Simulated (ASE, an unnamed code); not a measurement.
## Random fcc alloy of Ir and Pd (108 atoms): from recipe to cell

The cell is an input for a DFT calculation. Recipe: fcc Ir, 3 x 3 x 3 conventional cells, 81 of 108 Ir sites given to Pd at random (x = 0.750), lattice by Vegard's rule (a = 3.877 Å); not relaxed, displaced by a Gaussian of 0.02 Å.

A script for it:

build.py (ASE 3.29.0):

```python
import numpy as np
from ase.build import bulk

u = bulk('Ir', 'fcc', a=3.8773, cubic=True)
atoms = u.repeat([3, 3, 3])
rng = np.random.default_rng(10099)
sites = rng.permutation([a.index for a in atoms if a.symbol == 'Ir'])
new = ['Pd'] * 81
for k, e in zip(sites, new): atoms[k].symbol = e
atoms.rattle(0.02, seed=10099)
atoms.wrap()
atoms.write('structure.xyz')
print(atoms.get_chemical_formula(), len(atoms), 'atoms; cell', atoms.cell.cellpar().round(3))
```

```console
$ python build.py
Ir27Pd81 108 atoms; cell [11.632 11.632 11.632 90.    90.    90.   ]
```

The cell holds 108 atoms: 81 Pd and 27 Ir. Cell: a = 11.632 Å, b = 11.632 Å, c = 11.632 Å, α = 90.0°, β = 90.0°, γ = 90.0°. It derives from Ir and Pd (fcc), repeated 3×3×3.

```cif
data_structure
_symmetry_space_group_name_H-M 'P 1'
_symmetry_Int_Tables_number 1
_cell_length_a 11.6319
_cell_length_b 11.6319
_cell_length_c 11.6319
_cell_angle_alpha 90.000
_cell_angle_beta 90.000
_cell_angle_gamma 90.000
_cell_volume 1573.81
loop_
_atom_site_label
_atom_site_type_symbol
_atom_site_fract_x
_atom_site_fract_y
_atom_site_fract_z
_atom_site_occupancy
Pd1 Pd 0.99669 0.99858 0.99678 1
Pd2 Pd 0.99761 0.16719 0.16537 1
Pd3 Pd 0.16479 0.00037 0.16679 1
Pd4 Pd 0.16700 0.16432 0.99962 1
Pd5 Pd 0.99986 0.00216 0.33150 1
Pd6 Pd 0.00063 0.16532 0.50070 1
Pd7 Pd 0.16913 0.99853 0.50043 1
Pd8 Pd 0.16634 0.16511 0.33174 1
Pd9 Pd 0.00050 0.00099 0.66515 1
Pd10 Pd 0.00316 0.16439 0.83398 1
Ir11 Ir 0.16619 0.99828 0.83190 1
Ir12 Ir 0.16636 0.16669 0.66335 1
Pd13 Pd 0.99910 0.33304 0.99872 1
Pd14 Pd 0.00007 0.49743 0.16650 1
Pd15 Pd 0.16697 0.33737 0.16638 1
Pd16 Pd 0.16890 0.49860 0.99853 1
Ir17 Ir 0.00078 0.33264 0.33376 1
Pd18 Pd 0.00113 0.49952 0.49943 1
Pd19 Pd 0.16608 0.33431 0.49943 1
Pd20 Pd 0.16724 0.50026 0.33353 1
Pd21 Pd 0.99873 0.33090 0.66210 1
Pd22 Pd 0.99996 0.49963 0.83166 1
Pd23 Pd 0.16885 0.33349 0.83431 1
Pd24 Pd 0.16190 0.49981 0.66842 1
Ir25 Ir 0.99786 0.66890 0.00410 1
Ir26 Ir 0.99783 0.82913 0.16734 1
Pd27 Pd 0.16584 0.66785 0.16533 1
Pd28 Pd 0.16820 0.83317 0.00020 1
Pd29 Pd 0.00338 0.66537 0.33470 1
Pd30 Pd 0.00124 0.83552 0.49953 1
Ir31 Ir 0.16848 0.66611 0.49740 1
Pd32 Pd 0.16780 0.83412 0.33702 1
Pd33 Pd 0.00073 0.66518 0.66868 1
Pd34 Pd 0.00069 0.83305 0.83286 1
Pd35 Pd 0.16743 0.66555 0.83492 1
Pd36 Pd 0.16591 0.83292 0.66532 1
Ir37 Ir 0.33423 0.00282 0.99593 1
Pd38 Pd 0.33086 0.16360 0.16518 1
Pd39 Pd 0.50569 0.00103 0.16715 1
Pd40 Pd 0.50007 0.16616 0.00021 1
Pd41 Pd 0.33023 0.99863 0.33358 1
Ir42 Ir 0.32792 0.16783 0.50072 1
Pd43 Pd 0.49973 0.00070 0.50276 1
Pd44 Pd 0.50023 0.16538 0.33099 1
Pd45 Pd 0.33164 0.99891 0.66431 1
Pd46 Pd 0.33426 0.16902 0.83388 1
Pd47 Pd 0.49713 0.99744 0.83284 1
Ir48 Ir 0.49886 0.16463 0.66424 1
Pd49 Pd 0.33214 0.33463 0.00023 1
Pd50 Pd 0.33695 0.49993 0.16607 1
Pd51 Pd 0.50048 0.33295 0.16967 1
Pd52 Pd 0.49905 0.50223 0.00233 1
Pd53 Pd 0.33585 0.33504 0.33355 1
Pd54 Pd 0.33378 0.49815 0.49938 1
Pd55 Pd 0.49829 0.33281 0.50252 1
Ir56 Ir 0.50003 0.50185 0.33201 1
Pd57 Pd 0.33577 0.33441 0.66913 1
Pd58 Pd 0.33640 0.49706 0.83282 1
Pd59 Pd 0.49940 0.33324 0.83634 1
Pd60 Pd 0.49790 0.49887 0.66704 1
Pd61 Pd 0.33422 0.66469 0.00081 1
Pd62 Pd 0.33382 0.83349 0.16890 1
Ir63 Ir 0.49919 0.66381 0.16750 1
Ir64 Ir 0.49755 0.83094 0.99936 1
Ir65 Ir 0.33349 0.66495 0.33187 1
Pd66 Pd 0.32998 0.82959 0.50034 1
Ir67 Ir 0.50018 0.66898 0.49839 1
Pd68 Pd 0.49985 0.83171 0.33442 1
Ir69 Ir 0.33112 0.66593 0.66540 1
Pd70 Pd 0.33319 0.83449 0.83337 1
Ir71 Ir 0.50067 0.66704 0.82977 1
Pd72 Pd 0.49707 0.83286 0.67010 1
Pd73 Pd 0.66753 0.99863 0.99958 1
Pd74 Pd 0.66498 0.16531 0.16869 1
Pd75 Pd 0.83513 0.99814 0.16579 1
Pd76 Pd 0.83341 0.16725 0.00044 1
Pd77 Pd 0.66801 0.99934 0.33432 1
Ir78 Ir 0.66550 0.16435 0.50155 1
Pd79 Pd 0.83076 0.99744 0.49957 1
Pd80 Pd 0.83366 0.16713 0.33534 1
Pd81 Pd 0.66631 0.00020 0.66932 1
Ir82 Ir 0.66702 0.16592 0.83400 1
Pd83 Pd 0.82995 0.99790 0.83125 1
Pd84 Pd 0.83302 0.16727 0.66426 1
Pd85 Pd 0.66647 0.33083 0.00050 1
Ir86 Ir 0.66554 0.49961 0.16944 1
Ir87 Ir 0.83129 0.33416 0.16778 1
Pd88 Pd 0.83192 0.50099 0.00143 1
Ir89 Ir 0.66851 0.33681 0.33366 1
Pd90 Pd 0.66548 0.50154 0.50064 1
Ir91 Ir 0.83368 0.33489 0.50023 1
Pd92 Pd 0.82908 0.50227 0.33605 1
Pd93 Pd 0.66537 0.33119 0.66921 1
Ir94 Ir 0.66466 0.49911 0.83295 1
Pd95 Pd 0.83467 0.33451 0.83258 1
Pd96 Pd 0.83124 0.49767 0.66714 1
Pd97 Pd 0.66776 0.66925 0.99768 1
Ir98 Ir 0.66803 0.83421 0.16652 1
Ir99 Ir 0.83410 0.66765 0.16967 1
Ir100 Ir 0.83402 0.83327 0.99981 1
Pd101 Pd 0.66567 0.66626 0.33270 1
Pd102 Pd 0.66514 0.83350 0.49627 1
Pd103 Pd 0.83397 0.66648 0.49974 1
Ir104 Ir 0.83067 0.83272 0.33484 1
Pd105 Pd 0.66480 0.66600 0.66541 1
Pd106 Pd 0.66524 0.83423 0.83200 1
Pd107 Pd 0.83385 0.66839 0.83339 1
Pd108 Pd 0.83237 0.83549 0.66784 1
```

Neighbours by pair of elements; one cutoff, the widest of the pairs' first minima of g(r), serves all pairs of this metal:

```
pair A-B  cutoff (Å)  bonds  mean length (Å)  spread (Å)  shortest (Å)  B about A  A about B
   Pd-Pd        3.18    368             2.74       0.029          2.66       9.09       9.09
   Pd-Ir        3.18    236             2.74       0.029          2.67       2.91       8.74
   Ir-Ir        3.18     44             2.73       0.032          2.66       3.26       3.26
```

How many atoms have how many bonded neighbours:

```
element  mean  12
     Ir    12  27
     Pd    12  81
```

Measured cost of the runs behind these results (IrPd3, 108 atoms), on shared hosts:

| program | run | level | k-mesh | cutoff | hardware | wall time |
| --- | --- | --- | --- | --- | --- | --- |
| ASE | building the cell | – | – | – | 1 thread of Intel Xeon at 2.80GHz (Skylake/Cascade Lake) | 0.88 s |
| unnamed code | SCF and DOS | PBE | 2×2×2 | 420 eV | 1 × NVIDIA GB200 with 32 threads of Arm Neoverse V2 | 6 s |

[Long decimals in the printed logs are rounded to 6 places.]

[Logs are printed without paths, hosts, clocks, repeated set-up lines and the standing remarks that a program may print on its own settings, such as how far it seeks lower states.]

[Hosts, paths, dates, database ids (printed as entryN), source tags and the programs' standing remarks are cut or masked in the printed files.]
